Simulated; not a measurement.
**Is this Al2In3As5 stable against decomposition?**

All numbers below come from an electronic-structure code, DFT PBE, scalar-relativistic, plane waves, PAW. All cells share a 420 eV cutoff and Γ-centred k meshes spaced at most about 0.3 Å⁻¹ (about 0.25 or finer for metals, 2π included). No spin polarisation.

Formation energies are uncorrected and refer to the elements' standard structures at the same level.

Temperature and zero-point effects are left out. The k mesh leaves some 4 meV/atom of noise in the energy of each metallic cell. The reference form of As is held partly by dispersion forces, which this level lacks.

The competitors are the elements and 3 reference phases of this chemical system (from databases or known types: AlAs, In3As, InAs), relaxed at the same level; other known phases may be missing.

The candidate was reached from: Al and In ordered on zinc blende sites.

```
CELL_PARAMETERS angstrom
2.12026 1.22414 17.34601
-2.12026 1.22414 17.34601
0.00000 -2.44827 17.34601
ATOMIC_POSITIONS crystal
Al 0.80084 0.80084 0.80084
Al 0.59927 0.59927 0.59927
In 0.99828 0.99828 0.99828
In 0.40139 0.40139 0.40139
In 0.19978 0.19978 0.19978
As 0.35027 0.35027 0.35027
As 0.75333 0.75333 0.75333
As 0.14831 0.14831 0.14831
As 0.55178 0.55178 0.55178
As 0.94675 0.94675 0.94675
```

Question: Into what would it decompose?

Answer: Its formation energy is -0.314 eV/atom. The lowest competing mixture at this composition is this:

```tsv
phase	space group	source	share of atoms	ΔE_f (eV/atom)
AlAs	F-43m (No. 216)	COD	0.4000	-0.487
InAs	F-43m (No. 216)	COD	0.6000	-0.244
```

The mixture lies at -0.341 eV/atom, and the candidate lies 27 meV/atom above it. The candidate matches no cell in the subsets of the Crystallography Open Database and the Materials Project at hand. Such a margin is small enough for a metastable phase. Whether it is a true minimum wasn't tested by phonons.
